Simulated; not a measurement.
# Levels of theory for AlGa3N4 (ordering on wurtzite)

All numbers come from a plane-wave code. The calculation is non-magnetic, and the structure need not be a phase that has been made.

The cell is an ordered 8-atom cell of AlGa3N4 on the wurtzite lattice (P3m1); cell and atoms were relaxed with r2SCAN. The symmetry is P3m1 (No. 156, trigonal); conventional cell a = 3.163 Å, c = 10.278 Å, 11.13 Å³ an atom. Around Al lie 4 N at 1.89–1.91 Å; around Ga lie 4 N at 1.94–1.95 Å; around Ga lie 4 N at 1.94–1.96 Å; around N lie 1 Al at 1.89 Å and 3 Ga at 1.94 Å; around N lie 4 Ga at 1.94–1.95 Å; around N lie 3 Al at 1.91 Å and 1 Ga at 1.96 Å.

Relaxed lattice by functional, symmetry kept:
```tsv
functional	k mesh	a (Å)	c (Å)	volume (Å³/atom)
PBE	12×12×4	3.195	10.387	11.48
r2SCAN	12×12×2	3.163	10.278	11.13
```

Gaps on the r2SCAN cell, each the least over its mesh and the special points:

| level | k mesh | gap (eV) | kind | edges | least direct gap (eV) |
| --- | --- | --- | --- | --- | --- |
| PBE | 12×12×4 | 2.35 | direct | Γ | 2.35 |
| PBE+SOC | 12×12×4 | 2.35 | direct | Γ | 2.35 |
| r2SCAN | 12×12×4 | 2.80 | direct | Γ | 2.80 |
| HSE06 | 6×6×2 | 3.64 | direct | Γ | 3.64 |
| PBE0 | 6×6×2 | 4.34 | direct | Γ | 4.34 |
| G0W0@PBE (265 empty bands, 120 eV, 6×6×2) | 6×6×2 | 3.59 | – | Γ (mesh) | – |

PBE: smearing of 0.02 eV; the others have fixed occupations.
Wave cutoffs: 420 eV, 500 eV (r2SCAN).
The G0W0 gap is PBE's gap over the path plus the quasiparticle shift read on the mesh. G0W0 values are finite-basis, finite-mesh values.

With HSE06 the gap is 3.64 eV and direct, at Γ. Spin-orbit coupling changes the PBE gap by 0.00 eV, to 2.35 eV.

r2SCAN covers 35 % of the step from PBE to HSE06. Spin-orbit coupling moves the least or the direct gap by up to 0.01 eV, so it can be left out where a tenth of an eV counts. Among these functionals the gap stays direct.

r2SCAN (ground state on 9×9×2): The electronic dielectric tensor ε∞ is 5.02 along x and y, 5.17 along z. Born charges, averaged over directions: Al +2.67, Ga +2.60 to +2.70, N -2.72 to -2.62 e. The program notes that the ground state's band table doesn't vouch for all the bands that the response reads.

Only the levels marked +SOC include spin-orbit coupling.

The meshes of the hybrids are coarse, so their gaps aren't converged to the digits shown.

With a shallow d shell on the cation, G0W0 converges slowly in bands and cutoff, so these values are in doubt.
